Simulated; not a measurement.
## Si₂N₂O at a changed volume — ¹⁴N nuclear quadrupole resonance

Cell: a refined structure from the COD, relaxed with PBE at fixed cell and then changed (volume scaled by 1.02, ions relaxed).

Space group Cmc2_1 (No. 36); a = 8.9277, b = 5.5294, c = 4.8811 Å.

```
site  Wyckoff  site symmetry       x       y       z
  Si       8b              1  0.1766  0.8487  0.7242
   N       8b              1  0.2176  0.8759  0.3790
   O       4a            m..  0.5000  0.2851  0.7775
```

One atom of each set is listed; the run and its k-mesh use a cell of 10 atoms with edges of 5.25, 5.25, 4.88 Å.

All values are calculated (DFT, PBE, plane waves and PAW, scalar-relativistic, 420 eV cutoff, Γ-centred 7×7×6 k-points, Fermi–Dirac smearing 0.02 eV), not measured.

¹⁴N: I = 1, Q = 20.44 mb (year-2017 value). Static lattice, zero field.

Q: The simulated lines lie at 0.0593, 1.80, 1.86 MHz. What are |C_Q|, η and |V_zz| at N?

A: For I = 1 the lines are ν± = (3/4)|C_Q|(1 ± η/3) and ν₀ = |C_Q|η/2. Here |C_Q| = 2.44 MHz, η = 0.05 and |V_zz| = 4.95 × 10²¹ V/m². The calculation gives V_zz negative; the lines don't show the sign. The site has 3 Si at 1.73–1.74 Å.

At N V_zz stands upright on the plane through its three neighbours (within 2°).

Timing: the run behind this (10 atoms in its input) took 21 s on 4 threads of Intel Xeon Platinum 8488C (Sapphire Rapids), with a peak memory of 0.62 GiB. Launch command: `dft run input.yaml --threads 4 --pin off --max-ram 8192MiB --backend cpu --events-out ev --progress --plain --runs-dir out`. The host was shared, and the program was a development build.
